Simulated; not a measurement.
# CuO (P6_3mc): further runs

One crystal, CuO, is run at these levels: PBE+U; tasks: band structure.

All numbers are computed with an electronic-structure code; they aren't measurements. Logs are shortened: lines on timing, memory, paths and dates and some standing lists are left out, and cuts for length are marked.

### Step 1. The structure

It takes space group P6_3mc (No. 186, hexagonal). Conventional cell: a = 3.288 Å, b = 3.288 Å, c = 5.385 Å, α = 90.00°, β = 90.00°, γ = 120.00°. Cu (site symmetry 3m) is surrounded by 4 O at 2.01 to 2.02 Å. Around O (site symmetry 3m) lie 4 Cu at 2.01 to 2.02 Å.

Measurements of this composition are mostly on another form, of space group No. 15.

### Step 2. Band structure, PBE+U

File input.yaml:

```yaml
crystal:
  lattice:
    - [3.28802443, 0.0, 0.0]
    - [-1.64401221, 2.84751268, 0.0]
    - [0.0, 0.0, 5.38502486]
  atoms:
    - { symbol: Cu, position: [0.6666666667, 0.3333333333, 0.0] }
    - { symbol: Cu, position: [0.3333333333, 0.6666666667, 0.5] }
    - { symbol: O, position: [0.6666666667, 0.3333333333, 0.6252] }
    - { symbol: O, position: [0.3333333333, 0.6666666667, 0.1252] }
hamiltonian:
  xc: pbe
  pseudopotentials: { kind: paw }
  hubbard: { sites: [{ species: Cu, l: d, u_eff: 5.0 }] }
kpoints:
  mp_grid: { grid: [9, 9, 5] }
  band_path:
    path:
      - [[0.0, 0.0, 0.0], [0.5, 0.0, 0.0], [0.3333333333, 0.3333333333, 0.0], [0.0, 0.0, 0.0], [0.0, 0.0, 0.5], [0.5, 0.0, 0.5], [0.3333333333, 0.3333333333, 0.5], [0.0, 0.0, 0.5]]
      - [[0.5, 0.0, 0.5], [0.5, 0.0, 0.0]]
      - [[0.3333333333, 0.3333333333, 0.0], [0.3333333333, 0.3333333333, 0.5]]
    npoints: 14
scf:
  occupations: { method: fermi_dirac, width: 0.05 }
  n_extra_bands: 10
output:
  forces: true
  stress: true
  eigenvalues: true
  fatbands: false
```

Potentials or basis: built-in PAW.

Launch:

```bash
$ dft run input.yaml --threads 2 --pin off --max-ram 5632MiB --backend cpu --events-out ev --progress --plain --runs-dir out
```

Output:

```text
Warning: RAYON_NUM_THREADS=2 ignored (pool sized by the plan → 2); use --threads N
Cu: projections on atomic orbitals take those of the free atom [Ne] 3s2 3p6 3d10 4s1, of charge +0.00 (hamiltonian.pseudopotentials.projection_atoms); the dataset's partial waves leave at most 2.0e-6 of an orbital's norm unspanned inside its sphere
O: projections on atomic orbitals take those of the free atom [He] 2s2 2p4, of charge +0.00 (hamiltonian.pseudopotentials.projection_atoms); the dataset's partial waves leave at most 1.9e-8 of an orbital's norm unspanned inside its sphere
scf.n_extra_bands = 10 over 25 filled bands (N_el = 50.0): the run solves 35 bands
Engine: dft, aarch64-unknown-linux-gnu
Pseudopotentials: kind: paw
Pseudopotential: Cu, paw, valence charge 19, recommended cutoff 420 eV (normal), Cu.paw
Pseudopotential: O, paw, valence charge 6, recommended cutoff 420 eV (normal), O.paw
Functional definition: PBE
  parameter kappa = 0.804
  parameter beta = 0.06672455060314922
  exchange = pbe_x(kappa = kappa, mu = beta*pi^2/3)
  correlation = pbe_c(beta = beta)
Crystal: 4 atoms, lattice volume = 50.418 Å³
Basis set: ecut = 420 eV, 989 PW (Γ), exchange–correlation on 48×48×72 points (8 copies of the dense FFT grid, shifted against one another)
Bands: 35, of which v1, the nominal top of the filled ones, is band 25 counted from 1 (24 counted from 0)
Symmetry: 12 space group operations
Space group: P63mc (ITA 186), of the structure as read, at distance tolerance 3.7e-5 Å
k-points: 36 of 405 (time reversal used)
Non-local potential: Cu, projectors of the file, l = 0: 3, l = 1: 2, l = 2: 3, l = 3: 1
Non-local potential: O, projectors of the file, l = 0: 2, l = 1: 2, l = 2: 1
PAW form: soft (Blöchl's): semilocal exchange-correlation on the pseudo side does not see the compensation charge
PAW one-centre angular grid: Cu, 590 points (default); XC on 64 Gauss nodes
PAW one-centre angular grid: O, 110 points (default); XC on 64 Gauss nodes
Initial density: superposition of atomic densities (chi_scale 0.1, normalization cell, long waves of neutral atoms under a Hubbard term (reshape's long-wave potential 0.00 eV rms, cloud 1.98 Å wide))
Initial wavefunctions: pseudopotential atomic-orbital guess
Functional: x = pbe(κ = 0.804, μ = 0.2195149727645171), c = pbe(β = 0.06672455060314922)
SCF iter   1: F=—  HF=-14379.681229 eV  |F-HF|=—  |Δ(HF+E_count)|=         —  Δρ=9.29e-2  dr2=3.26e0  ethr=3.10e-3  ⟨swp⟩=5.0  Hψ=4628  notcnv=0  defer=8
preconditioner: auto → LDOS  [metal: Δε(μ)=0.017 eV  Ē_g=15.504 eV  σ=0.050 eV  W_gap=0.09  n_scr=22 (ndim 8)  ℏωp=30.5 eV  f_vac=0.056  D(μ)=5.21/eV (n_scr^D=66)  β→1.0]
SCF iter   2: F=—  HF=-14381.186105 eV  |F-HF|=—  |Δ(HF+E_count)|=    1.50e0  Δρ=1.70e-1  dr2=7.16e0  ethr=3.10e-3  ⟨swp⟩=3.1  Hψ=2933  notcnv=0  defer=104  recentre
SCF iter   3: F=—  HF=-14379.398050 eV  |F-HF|=—  |Δ(HF+E_count)|=    1.79e0  Δρ=4.56e-2  dr2=7.19e-1  ethr=3.10e-3  ⟨swp⟩=2.5  Hψ=2772  notcnv=0  defer=98
SCF iter   4: F=—  HF=-14379.377061 eV  |F-HF|=—  |Δ(HF+E_count)|=   2.10e-2  Δρ=2.55e-2  dr2=1.24e-1  ethr=1.44e-3  ⟨swp⟩=2.0  Hψ=1786  notcnv=0  defer=102
SCF iter   5: F=—  HF=-14379.394883 eV  |F-HF|=—  |Δ(HF+E_count)|=   1.78e-2  Δρ=1.05e-2  dr2=1.81e-2  ethr=2.48e-4  ⟨swp⟩=2.1  Hψ=1883  notcnv=0  defer=102
SCF iter   6: F=—  HF=-14379.403104 eV  |F-HF|=—  |Δ(HF+E_count)|=   8.22e-3  Δρ=4.22e-3  dr2=3.02e-3  ethr=3.61e-5  ⟨swp⟩=2.0  Hψ=1949  notcnv=0  defer=102
SCF iter   7: F=—  HF=-14379.404945 eV  |F-HF|=—  |Δ(HF+E_count)|=   1.84e-3  Δρ=1.15e-3  dr2=2.81e-4  ethr=6.04e-6  ⟨swp⟩=2.1  Hψ=1923  notcnv=0  defer=102
SCF iter   8: F=—  HF=-14379.405119 eV  |F-HF|=—  |Δ(HF+E_count)|=   1.75e-4  Δρ=6.80e-4  dr2=1.33e-4  ethr=5.62e-7  ⟨swp⟩=1.0  Hψ=1158  notcnv=0  defer=102
SCF iter   9: F=—  HF=-14379.405114 eV  |F-HF|=—  |Δ(HF+E_count)|=   5.00e-6  Δρ=2.22e-4  dr2=1.03e-5  ethr=2.65e-7  ⟨swp⟩=1.1  Hψ=1190  notcnv=0  defer=102
SCF iter  10: F=—  HF=-14379.405135 eV  |F-HF|=—  |Δ(HF+E_count)|=   2.09e-5  Δρ=7.34e-5  dr2=1.32e-6  ethr=2.06e-8  ⟨swp⟩=2.3  Hψ=1724  notcnv=0  defer=102
SCF iter  11: F=—  HF=-14379.405136 eV  |F-HF|=—  |Δ(HF+E_count)|=   4.32e-7  Δρ=4.40e-5  dr2=5.73e-7  ethr=2.64e-9  ⟨swp⟩=1.7  Hψ=1579  notcnv=0  defer=102
SCF iter  12: F=—  HF=-14379.405136 eV  |F-HF|=—  |Δ(HF+E_count)|=   1.20e-7  Δρ=2.83e-5  dr2=2.43e-7  ethr=1.15e-9  ⟨swp⟩=1.3  Hψ=1356  notcnv=0  defer=102
SCF iter  13: F=-14379.405136 eV  HF=-14379.405136 eV  |F-HF|=1.64e-8  |Δ(HF+E_count)|=   8.55e-8  Δρ=1.63e-5  dr2=5.93e-8  ethr=2.00e-10  ⟨swp⟩=7.3  Hψ=5686  notcnv=0
SCF 1 converged in 13 iterations: F = -14379.405136 eV  dr2 = 5.93e-8
NSCF: frozen V_eff on 129 k-points
SCF converged after 13 iterations
Free energy (F): -14379.405136 eV
Harris-Foulkes:  -14379.405136 eV  (|F-HF|=1.64e-8)
Internal energy: -14379.360753 eV  (E = F + TS)
E sigma→0 (E₀):  -14379.382944 eV
Entropy (-TS):   -0.044383 eV (-11.096 meV/atom)
Fermi energy:    7.464597 eV
--- Per-component energies (eV) ---
  E_band       = -1033.212834
  E_kinetic    = 937.665615
  E_local      = -10682.556412  (includes V_loc(G=0)·N_el)
  E_nonlocal   = 893.453704
  E_hartree    = 4633.232590
  E_xc         = -319.688863
  E_vxc        = -410.012277  (∫ρ·V_xc dr)
  E_hubbard    = 2.068435  (on-site DFT+U / exact-exchange correction)
  E_vhub       = -43.659451  (the Hubbard potential's part of the band-sum identity)
  E_paw        = -3652.297623  (= ΣΔE_a)
  E_vpaw       = -994.596736  (= ΣTr[D̂ρ^β])
  E_aug_tail   = 0.005502  (compensation charges beyond the density's cutoff)
  E_ewald      = -6191.243701
  E_smearing   = -0.044383  (= −TS)
  E_closure    = -0.000000  (closes the sum)
  Σ components = -14379.405136   (vs F -14379.405136, Δ=0.00e0)
--- Forces (eV/Å), atoms counted from 1 ---
  atom   1  Cu     0.00000000    -0.00000000    -0.06849513
  atom   2  Cu     0.00000000     0.00000000    -0.06849513
  atom   3  O      0.00000000    -0.00000000     0.06852346
  atom   4  O      0.00000000    -0.00000000     0.06852346
  max |Σ_I F_I| component: 5.67e-5 eV/Å
--- Stress (GPa, compression-positive) ---
       -7.030956       0.000000      -0.000000
        0.000000      -7.030956      -0.000000
       -0.000000      -0.000000      -5.107765
  P = ⅓ Tr σ = -6.3899 GPa (-63.899 kbar)
--- Band table (eV; the first three rows and the last of 36) ---
  k-point 0: bands = ["-102.8168", "-102.8163", "-60.2263", "-60.2263", "-60.2256", "-60.2256", "-60.1898", "-60.1853", "-10.2719", "-9.8183", "2.6915", "2.9313", "2.9514", "2.9514", "3.1528", "3.1528", "4.5600", "4.5600", "4.9070", "4.9070", "5.3101", "7.5108", "7.5108", "8.1673", "8.2895", "8.2895", "9.2364", "13.9802", "15.9170", "21.8572", "21.8572", "22.4080", "22.9081", "22.9081", "25.0588"]
  k-point 1: bands = ["-102.8167", "-102.8163", "-60.2262", "-60.2262", "-60.2256", "-60.2256", "-60.1894", "-60.1857", "-10.2277", "-9.8608", "2.6195", "2.8382", "2.9609", "2.9609", "3.1229", "3.1229", "4.6019", "4.6019", "4.8842", "4.8842", "5.6177", "7.5856", "7.5856", "7.7381", "8.2164", "8.2164", "9.8492", "13.3543", "16.5378", "21.2523", "21.8603", "21.8603", "22.6764", "22.6764", "25.5118"]
  k-point 2: bands = ["-102.8164", "-102.8163", "-60.2260", "-60.2260", "-60.2258", "-60.2258", "-60.1883", "-60.1869", "-10.1127", "-9.9725", "2.5620", "2.6569", "2.9951", "2.9951", "3.0565", "3.0565", "4.7036", "4.7036", "4.8123", "4.8123", "6.3036", "7.0538", "7.7821", "7.7821", "8.0233", "8.0233", "10.9662", "12.2013", "17.7763", "19.3906", "21.9565", "21.9565", "22.2516", "22.2516", "26.2311"]
  k-point 35: bands = ["-102.8162", "-102.8162", "-60.2288", "-60.2288", "-60.2286", "-60.2282", "-60.1872", "-60.1872", "-9.7088", "-9.7088", "2.7382", "2.7382", "2.8432", "3.0257", "3.7791", "3.7791", "4.6446", "4.6939", "5.1981", "5.1981", "5.5395", "5.5395", "5.8901", "6.3354", "6.9882", "6.9882", "16.2658", "16.2960", "16.4781", "16.4781", "17.3352", "17.3352", "22.8725", "24.2709", "24.2709"]
Occupation matrices written to <dir>
```

Wall time 10 s (2 threads of Arm Neoverse V1, shared host); peak memory 0.42 GiB.

Results:

* Free energy: -14379.4051 eV
* Pressure: -6.4 GPa
* Largest force: 0.069 eV/Å
* Band gap on the k mesh: none (metal or under the smearing width)

Forces on the atoms (eV/Å):
```
Cu   0.000  0.000 -0.068
Cu   0.000  0.000 -0.068
O    0.000  0.000  0.069
O    0.000  0.000  0.069
```

Stress tensor (GPa, compression positive):
```
-7.03  0.00  0.00
 0.00 -7.03  0.00
 0.00  0.00 -5.11
```

Levels at the corners of the path, in eV from the Fermi level:
```csv
point,band 22,band 23,band 24,band 25,band 26,band 27,band 28,band 29,band 30,band 31
Γ,0.05,0.05,0.70,0.82,0.82,1.77,6.52,8.45,14.39,14.39
M,-1.93,-1.56,-1.22,-0.23,0.04,6.77,7.64,8.68,9.89,11.27
K,-1.72,-1.72,-0.78,-0.78,-0.67,8.57,8.57,8.79,8.92,11.65
Γ,0.05,0.05,0.70,0.82,0.82,1.77,6.52,8.45,14.39,14.39
A,-0.78,0.44,0.44,0.44,0.44,4.12,4.12,11.07,11.07,14.61
L,-2.11,-0.52,-0.52,-0.49,-0.49,6.89,6.89,9.02,9.02,12.68
H,-1.97,-1.35,-1.35,-0.44,-0.44,8.81,8.81,9.19,9.19,9.58
A,-0.78,0.44,0.44,0.44,0.44,4.12,4.12,11.07,11.07,14.61
L,-2.11,-0.52,-0.52,-0.49,-0.49,6.89,6.89,9.02,9.02,12.68
M,-1.93,-1.56,-1.22,-0.23,0.04,6.77,7.64,8.68,9.89,11.27
K,-1.72,-1.72,-0.78,-0.78,-0.67,8.57,8.57,8.79,8.92,11.65
H,-1.97,-1.35,-1.35,-0.44,-0.44,8.81,8.81,9.19,9.19,9.58
```

Eigenvalues of the final occupation matrices:
| site | spin | trace | eigenvalues |
| --- | --- | --- | --- |
| site 1 | 1 | 4.78 | 0.93 0.93 0.94 0.99 0.99 |
| site 2 | 1 | 4.78 | 0.93 0.93 0.94 0.99 0.99 |

Caveat: the pressure holds a Pulay correction of +0.6 GPa for the finite cutoff; the run has no spin polarisation; U without spin polarisation on a metal has little footing.

### Step 3. Band structure, PBE+U

input.yaml, as its differences from that of step 2:

```diff
@@ -13,3 +13,3 @@
   pseudopotentials: { kind: paw }
-  hubbard: { sites: [{ species: Cu, l: d, u_eff: 5.0 }] }
+  hubbard: { sites: [{ species: Cu, l: d, u_eff: 6.0 }] }
 kpoints:
@@ -30 +30,5 @@
   fatbands: false
+  write_density: true
+  write_potential: true
+  elf: true
+  volumetric_format: npy
```

Potentials or basis: built-in PAW.

Launch:

```bash
$ dft run input.yaml --threads 2 --pin off --max-ram 5632MiB --backend cpu --events-out ev --progress --plain --runs-dir out
```

Output:

```text
Warning: RAYON_NUM_THREADS=2 ignored (pool sized by the plan → 2); use --threads N
Cu: projections on atomic orbitals take those of the free atom [Ne] 3s2 3p6 3d10 4s1, of charge +0.00 (hamiltonian.pseudopotentials.projection_atoms); the dataset's partial waves leave at most 2.0e-6 of an orbital's norm unspanned inside its sphere
O: projections on atomic orbitals take those of the free atom [He] 2s2 2p4, of charge +0.00 (hamiltonian.pseudopotentials.projection_atoms); the dataset's partial waves leave at most 1.9e-8 of an orbital's norm unspanned inside its sphere
scf.n_extra_bands = 10 over 25 filled bands (N_el = 50.0): the run solves 35 bands
[... 9 set-up lines as earlier in the session ...]
Crystal: 4 atoms, lattice volume = 50.418 Å³
Basis set: ecut = 420 eV, 989 PW (Γ), exchange–correlation on 48×48×72 points (8 copies of the dense FFT grid, shifted against one another)
Bands: 35, of which v1, the nominal top of the filled ones, is band 25 counted from 1 (24 counted from 0)
[... 2 set-up lines as earlier in the session ...]
k-points: 36 of 405 (time reversal used)
[... 8 set-up lines as earlier in the session ...]
SCF iter   1: F=—  HF=-14379.435741 eV  |F-HF|=—  |Δ(HF+E_count)|=         —  Δρ=9.99e-2  dr2=3.85e0  ethr=3.10e-3  ⟨swp⟩=5.0  Hψ=4628  notcnv=0  defer=8
[... 14 lines left out ...]
NSCF: frozen V_eff on 129 k-points
SCF converged after 13 iterations
Free energy (F): -14379.004120 eV
Harris-Foulkes:  -14379.004120 eV  (|F-HF|=4.80e-8)
Internal energy: -14378.960425 eV  (E = F + TS)
E sigma→0 (E₀):  -14378.982273 eV
Entropy (-TS):   -0.043695 eV (-10.924 meV/atom)
Fermi energy:    7.305352 eV
--- Per-component energies (eV) ---
  E_band       = -1038.192201
  E_kinetic    = 938.228118
  E_local      = -10689.480437  (includes V_loc(G=0)·N_el)
  E_nonlocal   = 896.010180
  E_hartree    = 4639.263197
  E_xc         = -319.529898
  E_vxc        = -409.800873  (∫ρ·V_xc dr)
  E_hubbard    = 2.330478  (on-site DFT+U / exact-exchange correction)
  E_vhub       = -52.866066  (the Hubbard potential's part of the band-sum identity)
  E_paw        = -3654.543857  (= ΣΔE_a)
  E_vpaw       = -998.821940  (= ΣTr[D̂ρ^β])
  E_aug_tail   = 0.005497  (compensation charges beyond the density's cutoff)
  E_ewald      = -6191.243701
  E_smearing   = -0.043695  (= −TS)
  E_closure    = 0.000000  (closes the sum)
  Σ components = -14379.004120   (vs F -14379.004120, Δ=0.00e0)
--- Forces (eV/Å), atoms counted from 1 ---
  atom   1  Cu    -0.00000000    -0.00000000    -0.06818121
  atom   2  Cu     0.00000000     0.00000000    -0.06818121
  atom   3  O     -0.00000000     0.00000000     0.06821254
  atom   4  O      0.00000000    -0.00000000     0.06821254
  max |Σ_I F_I| component: 6.27e-5 eV/Å
--- Stress (GPa, compression-positive) ---
       -6.299391       0.000000      -0.000000
        0.000000      -6.299391      -0.000000
       -0.000000      -0.000000      -4.333265
  P = ⅓ Tr σ = -5.6440 GPa (-56.440 kbar)
--- Band table (eV; the first three rows and the last of 36) ---
  k-point 0: bands = ["-102.6605", "-102.6598", "-60.0741", "-60.0741", "-60.0734", "-60.0734", "-60.0378", "-60.0332", "-10.3316", "-9.8992", "2.6347", "2.6848", "2.7136", "2.7136", "2.9119", "2.9119", "4.1914", "4.1914", "4.5524", "4.5524", "5.0130", "7.3559", "7.3559", "8.0165", "8.1394", "8.1394", "9.2338", "13.9860", "15.8955", "21.8757", "21.8757", "22.4214", "22.9209", "22.9209", "25.0732"]
  k-point 1: bands = ["-102.6604", "-102.6598", "-60.0741", "-60.0741", "-60.0735", "-60.0735", "-60.0374", "-60.0337", "-10.2887", "-9.9390", "2.5267", "2.6049", "2.7220", "2.7220", "2.8816", "2.8816", "4.2353", "4.2353", "4.5287", "4.5287", "5.3541", "7.4314", "7.4314", "7.5912", "8.0660", "8.0660", "9.8319", "13.3493", "16.5276", "21.2649", "21.8784", "21.8784", "22.6901", "22.6901", "25.5242"]
  k-point 2: bands = ["-102.6601", "-102.6599", "-60.0739", "-60.0739", "-60.0737", "-60.0737", "-60.0363", "-60.0349", "-10.1780", "-10.0444", "2.4112", "2.4579", "2.7544", "2.7544", "2.8150", "2.8150", "4.3413", "4.3413", "4.4542", "4.4542", "6.0910", "6.8811", "7.6294", "7.6294", "7.8720", "7.8720", "10.9483", "12.1877", "17.7772", "19.3990", "21.9735", "21.9735", "22.2669", "22.2669", "26.2409"]
  k-point 35: bands = ["-102.6598", "-102.6598", "-60.0767", "-60.0767", "-60.0765", "-60.0761", "-60.0352", "-60.0352", "-9.7937", "-9.7937", "2.5595", "2.5595", "2.6231", "2.8371", "3.5935", "3.5935", "4.3004", "4.3485", "4.9197", "4.9197", "5.2459", "5.2459", "5.6797", "6.1538", "6.8240", "6.8240", "16.2590", "16.2970", "16.4809", "16.4809", "17.3322", "17.3322", "22.8711", "24.2842", "24.2842"]
Occupation matrices written to <dir>
```

rho_z.tsv:

```text
# z_ang	rho[e/angstrom^3]
# format = dft-planar-average/11
# lattice	3.288024427	-0.000000003	0.000000000
# lattice	-1.644012211	2.847512684	0.000000000
# lattice	0.000000000	0.000000000	5.385024860
# sites	4
# site	29	1.644012214	0.949170893	0.000000000
# site	29	0.000000002	1.898341788	2.692512430
# site	8	1.644012214	0.949170893	3.366717542
# site	8	0.000000002	1.898341788	0.674205112
0.000000	2.980857e0
0.149584	2.618691e0
0.299168	1.846255e0
0.448752	1.294035e0
0.598336	1.023991e0
0.747920	8.557527e-1
[... 28 lines left out ...]
5.085857	1.469131e0
5.235441	2.443480e0
```

It took 11 s on 2 threads of Arm Neoverse V1, shared host; peak memory 0.45 GiB.

Results:

```yaml
Free_energy: -14379.0041 eV
Pressure: -5.6 GPa
Largest_force: 0.068 eV/Å
Band_gap_on_the_k_mesh: none (metal or under the smearing width)
```

Forces in eV/Å, atoms in the order of the input:
```
Cu   0.000  0.000 -0.068
Cu   0.000  0.000 -0.068
O    0.000  0.000  0.068
O    0.000  0.000  0.068
```

Levels at the corners of the path, in eV from the Fermi level:
```csv
point,band 22,band 23,band 24,band 25,band 26,band 27,band 28,band 29,band 30,band 31
Γ,0.05,0.05,0.71,0.83,0.83,1.93,6.68,8.59,14.57,14.57
M,-2.04,-1.62,-1.24,-0.24,0.04,6.92,7.79,8.85,10.06,11.43
K,-1.84,-1.84,-0.80,-0.80,-0.67,8.72,8.72,8.94,9.09,11.82
Γ,0.05,0.05,0.71,0.83,0.83,1.93,6.68,8.59,14.57,14.57
A,-0.81,0.45,0.45,0.45,0.45,4.26,4.26,11.24,11.24,14.79
L,-2.21,-0.53,-0.53,-0.49,-0.49,7.06,7.06,9.16,9.16,12.86
H,-2.12,-1.38,-1.38,-0.45,-0.45,8.97,8.97,9.36,9.36,9.73
A,-0.81,0.45,0.45,0.45,0.45,4.26,4.26,11.24,11.24,14.79
L,-2.21,-0.53,-0.53,-0.49,-0.49,7.06,7.06,9.16,9.16,12.86
M,-2.04,-1.62,-1.24,-0.24,0.04,6.92,7.79,8.85,10.06,11.43
K,-1.84,-1.84,-0.80,-0.80,-0.67,8.72,8.72,8.94,9.09,11.82
H,-2.12,-1.38,-1.38,-0.45,-0.45,8.97,8.97,9.36,9.36,9.73
```

Eigenvalues of the final occupation matrices:
| site | spin | trace | eigenvalues |
| --- | --- | --- | --- |
| site 1 | 1 | 4.79 | 0.93 0.93 0.95 0.99 0.99 |
| site 2 | 1 | 4.79 | 0.93 0.93 0.95 0.99 0.99 |

Caveat: the pressure holds a Pulay correction of +0.6 GPa for the finite cutoff; the run has no spin polarisation; U without spin polarisation on a metal has little footing.

(Part 1 of 2 ends here.)
